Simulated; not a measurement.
Theory: DFT PBE, scalar-relativistic, plane waves, PAW. Settings: cutoff 420 eV, Γ-centred meshes spaced at most about 0.3 Å⁻¹, and about 0.25 Å⁻¹ or finer for metals (2π included), Gaussian smearing. No spin polarisation in the final relaxations.

Temperature and zero-point effects are left out.

Two forms of Sn2GeO2 were relaxed alike.

A.

```yaml
crystal:
  lattice:
    - [3.86657, 0.00000, 0.00000]
    - [-1.93329, 3.34855, 0.00000]
    - [0.00000, 0.00000, 6.76123]
  atoms:
    - { symbol: Sn, position: [0.66667, 0.33333, 0.29042] }
    - { symbol: Sn, position: [0.33333, 0.66667, 0.70958] }
    - { symbol: Ge, position: [0.00000, 0.00000, 0.00000] }
    - { symbol: O, position: [0.66667, 0.33333, 0.60825] }
    - { symbol: O, position: [0.33333, 0.66667, 0.39175] }
```

B.

```yaml
crystal:
  lattice:
    - [3.22582, 0.00000, 0.00000]
    - [-1.61291, 2.79364, 0.00000]
    - [0.00000, 0.00000, 10.54002]
  atoms:
    - { symbol: Sn, position: [0.33333, 0.66667, 0.67065] }
    - { symbol: Sn, position: [0.33333, 0.66667, 0.32935] }
    - { symbol: Ge, position: [0.66667, 0.33333, 0.00000] }
    - { symbol: O, position: [0.66667, 0.33333, 0.79473] }
    - { symbol: O, position: [0.66667, 0.33333, 0.20527] }
```

Question: Which is lower in energy, and by how much?

Answer: B is lower, by 15 meV/atom. A has space group P-3m1 (No. 164), 17.5 Å³/atom and no gap on its mesh; B has space group P-6m2 (No. 187), 19.0 Å³/atom and no gap. The shortest distance is 2.15 Å (Sn–O) in A and 2.16 Å (Ge–O) in B. In A, Sn is surrounded by 1 O at 2.15 Å, 3 O at 2.34 Å and 3 Ge at 2.97 Å; Ge has 6 Sn at 2.97 Å; O is surrounded by 1 Sn at 2.15 Å, 3 Sn at 2.34 Å and 3 O at 2.67 Å. In B, Sn has 3 O at 2.28 Å; Ge is surrounded by 2 O at 2.16 Å; O has 1 Ge at 2.16 Å and 3 Sn at 2.28 Å. Both come from invented guesses. A third cell relaxed alike, in I4/mmm, lies 67 meV/atom below the lower of the two.

For metals, differences of a few meV/atom aren't resolved. No dispersion correction is applied, so the spacing and binding between layers, chains or molecules are poorly described (P-6m2), and this can change margins and order among such cells. Cells relaxed within their symmetry can be saddle points.

Cost: 3 of the runs behind this (PBE cell relaxation; inputs of 5 atoms) took 1.8 to 5.9 min of wall time each, on one thread of Arm Neoverse V1. Launch command: `dft run input.yaml --threads 1 --pin off --max-ram 2560MiB --backend cpu --events-out ev --progress --plain --runs-dir out`. The hosts were shared, so the times are rough. The program was a development build.
